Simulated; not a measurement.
Crystal: TiTe.

```xyz
2
Lattice="0.0000 3.0501 3.0501 3.0501 0.0000 3.0501 3.0501 3.0501 0.0000" Properties=species:S:1:pos:R:3 pbc="T T T"
Ti    3.0501    3.0501    3.0501
Te    0.0000    0.0000    0.0000
```

The cell comes from a database or a generator and needn't be the stable form of this composition.

Base run:

```yaml
Program: an electronic-structure code
Functional: r2SCAN
Potentials_or_basis: built-in PAW
Cutoff: 500 eV
Density_cutoff: 2000 eV
k_mesh: 8 × 8 × 8
Occupations: fermi-dirac, width 0.05 eV
Spin: no spin polarisation
Hubbard_terms: Ti d U = 1 eV
```

Its results: band gap on the k mesh none (metal or under the smearing width); pressure -10.6 GPa.

Task: After a change of settings the same cell gave: band gap on the k mesh none (metal or under the smearing width); pressure -7.2 GPa. Which change was it?
A. hubbard terms from Ti d U = 1 eV to none; hubbard projectors from ortho-atomic (the default) to none
B. functional from r2SCAN to PBE; cutoff from 500 eV to 420 eV; density cutoff from 2000 eV to 1680 eV; hubbard terms from Ti d U = 1 eV to none; hubbard projectors from ortho-atomic (the default) to none
C. hubbard terms from Ti d U = 1 eV to Ti d U = 5 eV
D. hubbard terms from Ti d U = 1 eV to Ti d U = 6 eV

Result: C.

Caveats: U without spin polarisation on a metal has little footing; the PAW data sets come from PBE, with cores solved anew for the run's functional, which leaves a small shift of forces and pressure; the U is typed as a test and isn't derived for this compound.

Not every run made on this cell is shown here.

Wall times with 2 atoms in the input: PBE single point, 1.1 s; PBE+U single point (5 runs), 1.8 to 2.1 s each; r2SCAN+U band structure (5 runs), 4.5 to 4.7 s each; r2SCAN band structure, 5.1 s. They ran on 2 threads of Arm Neoverse V2 or Intel Xeon Platinum 8488C (Sapphire Rapids). The times give a sense of scale, and aren't a controlled comparison. The hosts were shared, so the times are rough. The program was a development build.
